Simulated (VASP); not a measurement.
The system is YS.

```
Y S
1.0
     0.00000    2.74365    2.74365
     2.74365    0.00000    2.74365
     2.74365    2.74365    0.00000
Y S
1 1
Direct
  0.00000 0.00000 0.00000
  0.50000 0.50000 0.50000
```

The cell was built by a generator and needn't be a form met in nature.

| Quantity | Value |
| --- | --- |
| Program | VASP 6.6.1 |
| Task | relaxation of cell and atoms |
| Functional | PBE |
| Potentials or basis | VASP PAW PBE potentials, release 64 (Y_sv, S) |
| Cutoff | 600 eV |
| k mesh | 12 × 12 × 12 |
| Occupations | methfessel-paxton, width 0.1 eV |
| Spin | no spin polarisation |

At the start: pressure 2.1 GPa; volume 20.65 Å³/atom.

Problem. How do energy, volume and symmetry change on relaxing?

Solution. Over 3 steps the energy falls by 2.9 meV/atom and the volume is 21.10 Å³/atom (+2.2 %); space group Fm-3m (No. 225, to 0.05 Å).

The path:
```csv
step,energy change (eV),largest force (eV/Å),pressure (GPa),volume (Å³)
1,0.0000,0.0000,2.11,41.31
2,-0.0020,0.0000,-1.60,42.96
3,-0.0058,0.0000,0.00,42.21
```

Final structure:
```
Y S
1.0
     0.00000    2.76345    2.76345
     2.76345    0.00000    2.76345
     2.76345    2.76345    0.00000
Y S
1 1
Direct
  0.00000 0.00000 0.00000
  0.50000 0.50000 0.50000
```

The PBE cell relaxation behind this (2 atoms in its input) took 36 s on one MPI rank of Intel Xeon 6975P-C (Granite Rapids). Launch command: `mpirun -np 1 vasp_std > vasp.out`. The host was shared with other jobs, which can slow a run.
